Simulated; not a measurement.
# CrB3P4 under compression: one row to predict

It was reached by relaxing an invented guess, and it needn't be the stable form of this composition.

All numbers below come from DFT PBE, scalar-relativistic, plane waves, PAW. Plane waves to 420 eV, a 6×6×6 mesh through Γ for the 8-atom cell and 0.10 eV Gaussian smearing; collinear spin.

```xyz
8
Lattice="4.7709 0.0000 0.0000 0.0000 4.7709 0.0000 0.0000 0.0000 4.7709" Properties=species:S:1:pos:R:3 pbc="T T T"
Cr    0.0000    0.0000    0.0000
B     0.0000    2.3854    2.3854
B     2.3854    2.3854    0.0000
B     2.3854    0.0000    2.3854
P     1.2763    3.4946    3.4946
P     3.4946    3.4946    1.2763
P     3.4946    1.2763    3.4946
P     1.2763    1.2763    1.2763
```

The cell was set to several volumes, with shape and atoms relaxed at each where symmetry leaves them free. Pressure is positive in compression, and energies count from the lowest row. No row has a gap on its mesh.

```csv
row,V (Å³/atom),P (GPa),ΔE (meV/atom),largest moment (μB)
1,11.945,20.40,94.2,1.56
2,12.352,14.15,50.6,1.71
3,12.759,?,?,?
4,13.166,4.08,5.2,1.96
5,13.574,-0.01,0.0,2.06
6,13.981,-3.54,4.6,2.14
7,14.388,-6.57,17.6,2.23
8,14.931,-9.96,45.6,2.34
```

Task: Find B = −V·ΔP/ΔV from rows 4 and 6 and from rows 1 and 2, and from the two its slope B′ and its value B0 at zero pressure.

Result: Rows 4 and 6 give −(13.166 + 13.981)/2 × (-3.54 − (4.08))/(13.981 − 13.166) = 126.9 GPa at a mean pressure of 0.27 GPa. Rows 1 and 2 give −(11.945 + 12.352)/2 × (14.15 − (20.40))/(12.352 − 11.945) = 186.6 GPa at a mean pressure of 17.27 GPa. So B′ = (186.6 − 126.9)/(17.27 − (0.27)) = 3.51 and B0 = 126.9 − 3.51 × (0.27) = 126.0 GPa. A third-order Birch–Murnaghan fit to all the energies gives B0 = 125.9 GPa and B′ = 3.7.

Task: Estimate the pressure and energy of row 3.

Result: From row 5, V0 = 13.574 × (1 + (-0.01)/126.0) = 13.573 Å³/atom. Murnaghan's form P = (B0/B′)·[(V0/V)^B′ − 1] gives (126.0/3.51) × [(13.573/12.759)^3.51 − 1] = 8.70 GPa; the computed pressure is 8.77 GPa, so the estimate is off by -0.07 GPa. The work of compression from row 4, with the mean of the two pressures, gives ΔE = 5.2 + (8.70 + 4.08)/2 × (13.166 − 12.759)/160.2 × 1000 = 21.4 meV/atom (1 eV/Å³ = 160.2 GPa); the computed value is 21.5 meV/atom. Its largest moment is 1.85 μB.

Another magnetic order may lie lower. All volumes keep the k mesh of the relaxed cell. The moments change along the series, which bends the curve. A later test with randomly moved atoms came back to the same energy, though modes that don't fit the test's cell weren't probed.

Wall time of the runs with 8 atoms in the input, where recorded: PBE relaxation (7 runs), 21 to 28 s each; PBE cell relaxation (2 runs), 20 to 33 s each. They ran on one thread of Intel Xeon Platinum 8488C (Sapphire Rapids). Launch command: `dft run input.yaml --threads 1 --pin off --max-ram 2560MiB --backend cpu --events-out ev --progress --plain --runs-dir out`. This isn't a like-for-like benchmark. The hosts were shared, and the program was a development build.
